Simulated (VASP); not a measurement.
# CdSe (P6_3mc) in VASP: a series of runs

Aim: see how the results for CdSe move with the level of theory and the settings. Levels: r2SCAN+D4, PBE, PBE+D4. Tasks: single point, relaxation of cell and atoms.

Program: VASP 6.6.1. These are calculated values, not measurements. Logs are shortened: lines on timing, memory, paths and dates and some standing lists are left out, and cuts for length are marked.

**The experiment to reproduce.**

A printed reference work, data compilation reports, for a bulk crystal of CdSe at 2 K: band gap 1.841 eV.

The results are compared with them further down.

## 1. The cell of the first run

Symmetry: P6_3mc, No. 186, hexagonal system. The conventional cell has a = 4.326 Å, b = 4.326 Å, c = 7.045 Å, α = 90.00°, β = 90.00°, γ = 120.00°. Cd (site symmetry 3m) has 4 Se at 2.65 Å within 3.5 Å. Se (site symmetry 3m) has 4 Cd at 2.65 Å within 3.5 Å.

## 2. Single point, r2SCAN+D4

POSCAR

```
CdSe
1.0
    4.3258601996      0.0000000000      0.0000000000
   -2.1629300998      3.7463048261      0.0000000000
    0.0000000000      0.0000000000      7.0449923826
Cd Se
2 2
Direct
    0.6666666667      0.3333333333      0.5044372398
    0.3333333333      0.6666666667      0.0044372398
    0.6666666667      0.3333333333      0.8805627602
    0.3333333333      0.6666666667      0.3805627602
```

INCAR.step1

```
ALGO = Normal
EDIFF = 1E-4
ENCUT = 520
GGA = PE
ISMEAR = -1
LASPH = T
LCHARG = F
LREAL = F
LWAVE = T
NBANDS = 26
NELM = 60
PREC = Accurate
SIGMA = 0.05
```

INCAR.step2

```
ALGO = Normal
EDIFF = 1E-6
ENCUT = 520
ISIF = 2
ISMEAR = -1
ISTART = 1
IVDW = 13
LASPH = T
LCHARG = F
LMIXTAU = T
LREAL = F
LWAVE = F
METAGGA = R2SCAN
NBANDS = 26
NELM = 60
PREC = Accurate
SIGMA = 0.05
VDW_A1 = 0.51559235
VDW_A2 = 5.77342911
VDW_S6 = 1.0
VDW_S8 = 0.6018749
```

KPOINTS

```
k-points
0
Gamma
  7 7 4
```

Potentials or basis: VASP PAW PBE potentials, release 64 (Cd, Se).

Started as:

```bash
> cat potpaw_PBE.64/Cd/POTCAR potpaw_PBE.64/Se/POTCAR > POTCAR
> cp INCAR.step1 INCAR
> mpirun -np 1 vasp_std > vasp.out
> cp INCAR.step2 INCAR
> mpirun -np 1 vasp_std > vasp.out
```

OUTCAR:

```text
EDIFF = 1E-6
   ENCUT = 520
   ISIF = 2
   ISMEAR = -1
   ISTART = 1
   IVDW = 13
   LASPH = T
   LREAL = F
   METAGGA = R2SCAN
   NELM = 60
   PREC = Accurate

 ion  position               nearest neighbor table
   1  0.667  0.333  0.504-   4 2.65   4 2.65   4 2.65   3 2.65
   2  0.333  0.667  0.004-   3 2.65   3 2.65   3 2.65   4 2.65
   3  0.667  0.333  0.881-   2 2.65   2 2.65   2 2.65   1 2.65
   4  0.333  0.667  0.381-   1 2.65   1 2.65   1 2.65   2 2.65

  LATTYP: Found a hexagonal cell.
 ALAT       =     4.3258601996
 C/A-ratio  =     1.6285760652

  Lattice vectors:

 A1 = (   4.3258601996,   0.0000000000,   0.0000000000)
 A2 = (  -2.1629300998,   3.7463048261,   0.0000000000)
 A3 = (   0.0000000000,   0.0000000000,   7.0449923826)

Analysis of symmetry for initial positions (statically):
=====================================================================
 Subroutine PRICEL returns:
 Original cell was already a primitive cell.

 Routine SETGRP: Setting up the symmetry group for a
 hexagonal supercell.

 Subroutine GETGRP returns: Found 12 space group operations
 (whereof  6 operations were pure point group operations)
 out of a pool of 24 trial point group operations.

The static configuration has the point symmetry C_3v.
 The point group associated with its full space group is C_6v.

Analysis of symmetry for dynamics (positions and initial velocities):
=====================================================================
 Subroutine PRICEL returns:
 Original cell was already a primitive cell.

 Routine SETGRP: Setting up the symmetry group for a
 hexagonal supercell.

 Subroutine GETGRP returns: Found 12 space group operations
 (whereof  6 operations were pure point group operations)
 out of a pool of 24 trial point group operations.

The dynamic configuration has the point symmetry C_3v.
 The point group associated with its full space group is C_6v.

 Subroutine INISYM returns: Found 12 space group operations
 (whereof  6 operations are pure point group operations),
 and found     1 'primitive' translations

----------------------------------------------------------------------------------------

                                     Primitive cell

  volume of cell :     114.1711

  direct lattice vectors                    reciprocal lattice vectors
     4.325860200  0.000000000  0.000000000     0.231167896  0.133464847  0.000000000
    -2.162930100  3.746304826  0.000000000     0.000000000  0.266929694  0.000000000
     0.000000000  0.000000000  7.044992383     0.000000000  0.000000000  0.141944795

  length of vectors
     4.325860200  4.325860200  7.044992383     0.266929694  0.266929694  0.141944795

  position of ions in fractional coordinates (direct lattice)
     0.666666667  0.333333333  0.504437240
     0.333333333  0.666666667  0.004437240
     0.666666667  0.333333333  0.880562760
     0.333333333  0.666666667  0.380562760

  ion indices of the primitive-cell ions
   primitive index   ion index
                 1           1
                 2           2
                 3           3
                 4           4

----------------------------------------------------------------------------------------

 KPOINTS: k-points

Automatic generation of k-mesh.
 Grid dimensions read from file:
 generate k-points for:    7    7    4

 Generating k-lattice:

  Cartesian coordinates                     Fractional coordinates (reciprocal lattice)
     0.033023985  0.019066407  0.000000000     0.142857143  0.000000000  0.000000000
     0.000000000  0.038132813  0.000000000     0.000000000  0.142857143  0.000000000
     0.000000000  0.000000000  0.035486199     0.000000000  0.000000000  0.250000000

  Length of vectors
     0.038132813  0.038132813  0.035486199

  Shift w.r.t. Gamma in fractional coordinates (k-lattice)
     0.000000000  0.000000000  0.000000000

 Subroutine IBZKPT returns following result:
 ===========================================

 Found     24 irreducible k-points:

 Following reciprocal coordinates:
            Coordinates               Weight
  0.000000  0.000000  0.000000      1.000000
  0.142857  0.000000  0.000000      6.000000
  0.285714  0.000000  0.000000      6.000000
  0.428571  0.000000  0.000000      6.000000
  0.142857  0.142857  0.000000      6.000000
  0.285714  0.142857  0.000000     12.000000
[... 16 lines left out ...]
  0.428571  0.142857  0.500000      6.000000
  0.285714  0.285714  0.500000      6.000000
   k-points           NKPTS =     24   k-points in BZ     NKDIM =     24   number of bands    NBANDS=     26
   number of dos      NEDOS =    301   number of ions     NIONS =      4
   total plane-waves  NPLWV =  55296
   dimension x,y,z NGX =    32 NGY =   32 NGZ =   54
   dimension x,y,z NGXF=    64 NGYF=   64 NGZF=  108
   ions per type =               2   2
   NGX,Y,Z   is equivalent  to a cutoff of  12.30, 12.30, 12.74 a.u.
   NGXF,Y,Z  is equivalent  to a cutoff of  24.60, 24.60, 25.49 a.u.
 SYSTEM =  unknown system
   PREC   = accura    normal or accurate (medium, high low for compatibility)
   ISTART =      1    job   : 0-new  1-cont  2-samecut
   ICHARG =      0    charge: 1-file 2-atom 10-const
   ISPIN  =      1    spin polarized calculation?
   LNONCOLLINEAR =      F non collinear calculations
   LSORBIT =      F    spin-orbit coupling
   LASPH  =      T    aspherical Exc in radial PAW
   ENCUT  =  520.0 eV  38.22 Ry    6.18 a.u.   8.04  8.04 13.10*2*pi/ulx,y,z
   NELM   =     60;   NELMIN=  2; NELMDL=  0     # of ELM steps
   EDIFF  = 0.1E-05   stopping-criterion for ELM
   LREAL  =      F    real-space projection
   EDIFFG = 0.1E-04   stopping-criterion for IOM
   NSW    =      0    number of steps for IOM
   IBRION =     -1    ionic relax: 0-MD 1-quasi-New 2-CG
   NFREE  =      0    steps in history (QN), initial steepest desc. (CG)
   ISIF   =      2    stress and relaxation
   ISYM   =      2    0-nonsym 1-usesym 2-fastsym
   POTIM  = 0.5000    time-step for ionic-motion
   TEBEG  =    0.0;   TEEND  =   0.0 temperature during run
   PSTRESS=    0.0 pullay stress
   NELECT =      36.0000    total number of electrons
   NUPDOWN=      -1.0000    fix difference up-down
   EMIN   =  10.00;   EMAX   =-10.00  energy-range for DOS
   EFERMI =   0.00;   METHOD = LEGACY
   ISMEAR =    -1;   SIGMA  =   0.05  broadening in eV -4-tet -1-fermi 0-gaus
   EFERMI_NEDOS =   21; number of points for ismear=-14 and -15
   IALGO  =     38    algorithm
   IMIX   =      4    mixing-type and parameters
     AMIX     =   0.40;   BMIX     =  1.00
     AMIX_MAG =   1.60;   BMIX_MAG =  1.00
  volume/ion in A,a.u.               =      28.54       192.62
  Fermi-wavevector in a.u.,A,eV,Ry     =   1.114270  2.105664 16.892950  1.241597
  Thomas-Fermi vector in A             =   2.250863
   LORBIT       =      0    0 simple, 1 ext, 2 COOP (PROOUT), +10 PAW based schemes
   METAGGA = R2SCAN    functional components
   LHFCALC =     F    Hartree Fock is set to
   AEXX    =    0.0000 exact exchange contribution
   IVDW    =    13    specifies the selected vdW correction
   LEPSILON=     F    determine dielectric tensor
   LRPA    =     F    only Hartree local field effects (RPA)
 non-spin polarized calculation
  energy-cutoff  :      520.00
  volume of cell :      114.17
 maximum number of plane-waves:      3092
   NGX = 17   NGY = 17   NGZ = 27

 number of electron      35.9999988 magnetization

 Free energy of the ion-electron system (eV)
  ---------------------------------------------------
  ext. energy  EPLUGINS =         0.00000000
  ---------------------------------------------------
  free energy    TOTEN  =       -71.82732624 eV

  energy without entropy =      -71.82732592  energy(sigma->0) =      -71.82732608

 E-fermi :   1.1213     XC(G=0):  -9.3504

 val. band max:        0.5292700291   @ k =   0.0000   0.0000   0.0000
 cond. band min:       1.6527240423   @ k =   0.0000   0.0000   0.0000
 fundamental gap:      1.1234540132
 Fermi energy:         1.1213285375

 k-point     1 :       0.0000    0.0000    0.0000
  band No.  band energies     occupation
      1     -12.4106      2.00000
      2     -12.0375      2.00000
      3      -7.5791      2.00000
      4      -7.5731      2.00000
      5      -7.5731      2.00000
      6      -7.5022      2.00000
[... 18 lines left out ...]
     25       8.0923      0.00000
     26       8.6391      0.00000

 k-point     2 :       0.1429    0.0000    0.0000
  band No.  band energies     occupation
      1     -12.3496      2.00000
      2     -12.0101      2.00000
      3      -7.5601      2.00000
      4      -7.5509      2.00000
      5      -7.5221      2.00000
      6      -7.4731      2.00000
[... 18 lines left out ...]
     25       8.2688      0.00000
     26       8.5715      0.00000

 k-point     3 :       0.2857    0.0000    0.0000
  band No.  band energies     occupation
      1     -12.2038      2.00000
      2     -11.9551      2.00000
      3      -7.5194      2.00000
      4      -7.5082      2.00000
      5      -7.4150      2.00000
      6      -7.4027      2.00000
[... 18 lines left out ...]
     25       8.7616      0.00000
     26       9.0056      0.00000

 k-point     4 :       0.4286    0.0000    0.0000
  band No.  band energies     occupation
      1     -12.0688      2.00000
      2     -11.9271      2.00000
      3      -7.4952      2.00000
      4      -7.4835      2.00000
      5      -7.3500      2.00000
      6      -7.3449      2.00000
[... 18 lines left out ...]
     25       8.9277      0.00000
     26      10.3658      0.00000

 k-point     5 :       0.1429    0.1429    0.0000
  band No.  band energies     occupation
      1     -12.2459      2.00000
      2     -11.9691      2.00000
      3      -7.5252      2.00000
      4      -7.5227      2.00000
      5      -7.4374      2.00000
      6      -7.4314      2.00000
[... 18 lines left out ...]
     25       8.7568      0.00000
     26       8.9086      0.00000

 k-point     6 :       0.2857    0.1429    0.0000
  band No.  band energies     occupation
      1     -12.1025      2.00000
      2     -11.9308      2.00000
      3      -7.5013      2.00000
      4      -7.4808      2.00000
      5      -7.3747      2.00000
      6      -7.3654      2.00000
[... 427 lines left out ...]
 k-point    21 :       0.1429    0.1429    0.5000
  band No.  band energies     occupation
      1     -12.1032      2.00000
      2     -12.1032      2.00000
      3      -7.4836      2.00000
      4      -7.4836      2.00000
      5      -7.4670      2.00000
      6      -7.4670      2.00000
[... 18 lines left out ...]
     25       8.4308      0.00000
     26       8.4308      0.00000

 k-point    22 :       0.2857    0.1429    0.5000
  band No.  band energies     occupation
      1     -12.0104      2.00000
      2     -12.0104      2.00000
      3      -7.4532      2.00000
      4      -7.4532      2.00000
      5      -7.4235      2.00000
      6      -7.4235      2.00000
[... 18 lines left out ...]
     25       8.7505      0.00000
     26       8.7505      0.00000

 k-point    23 :       0.4286    0.1429    0.5000
  band No.  band energies     occupation
      1     -11.9690      2.00000
      2     -11.9690      2.00000
      3      -7.4439      2.00000
      4      -7.4439      2.00000
      5      -7.4102      2.00000
      6      -7.4102      2.00000
[... 18 lines left out ...]
     25       9.4205      0.00000
     26       9.4205      0.00000

 k-point    24 :       0.2857    0.2857    0.5000
  band No.  band energies     occupation
      1     -11.9595      2.00000
      2     -11.9595      2.00000
      3      -7.4300      2.00000
      4      -7.4300      2.00000
      5      -7.4099      2.00000
      6      -7.4099      2.00000
[... 18 lines left out ...]
     25       9.1197      0.00000
     26       9.1197      0.00000

------------------------ aborting loop because EDIFF is reached ----------------------------------------

  DFT-D4 for vdW energy calculation

  Edisp (eV):   -0.46581

  FORCE on cell =-STRESS in cart. coord.  units (eV):
  Direction    XX          YY          ZZ          XY          YZ          ZX
  --------------------------------------------------------------------------------------
  -------------------------------------------------------------------------------------
  Total       0.15129     0.15129     0.21295     0.00000     0.00000     0.00000
  in kB       2.12307     2.12307     2.98836     0.00000     0.00000     0.00000
  external pressure =        2.41 kB  Pullay stress =        0.00 kB

 VOLUME and BASIS-vectors are now :
 -----------------------------------------------------------------------------
  energy-cutoff  :      520.00
  volume of cell :      114.17
      direct lattice vectors                 reciprocal lattice vectors
     4.325860200  0.000000000  0.000000000     0.231167896  0.133464847  0.000000000
    -2.162930100  3.746304826  0.000000000     0.000000000  0.266929694  0.000000000
     0.000000000  0.000000000  7.044992383     0.000000000  0.000000000  0.141944795

 POSITION                                       TOTAL-FORCE (eV/Angst)
 -----------------------------------------------------------------------------------
      2.16293      1.24877      3.55376         0.000000     -0.000000     -0.000887
     -0.00000      2.49754      0.03126        -0.000000      0.000000     -0.000887
      2.16293      1.24877      6.20356         0.000000     -0.000000      0.000887
     -0.00000      2.49754      2.68106        -0.000000      0.000000      0.000887
 -----------------------------------------------------------------------------------
    total drift:                               -0.000000      0.000000      0.002220

  FREE ENERGIE OF THE ION-ELECTRON SYSTEM (eV)
  ---------------------------------------------------
  free  energy   TOTEN  =       -72.2931384600 eV

  energy  without entropy=      -72.2931381463  energy(sigma->0) =      -72.29313830
```

Wall time 3.3 min (1 thread of Intel Xeon Platinum 8259CL at 2.50GHz (Skylake/Cascade Lake), shared host); peak memory 0.27 GiB.

Results:

- Free energy: -72.2931 eV
- Pressure: 0.2 GPa
- Band gap on the k mesh: 1.12 eV
- Dispersion energy per atom: -0.116 eV

Stress tensor (GPa, compression positive):
```
0.21 0.00 0.00
0.00 0.21 0.00
0.00 0.00 0.30
```

Levels at points of the mesh, in eV from the valence-band top:
```csv
k point,band 16,band 17,band 18,band 19,band 20,band 21
"(0.00, 0.00, 0.00)",-0.04,0.00,0.00,1.12,2.64,6.37
"(0.00, 0.00, 0.50)",-0.39,-0.39,-0.39,2.80,2.80,6.29
```

Caveat: the PAW data sets were made with another functional, which shifts forces and pressure a little.

(Part 1 of 3 ends here.)
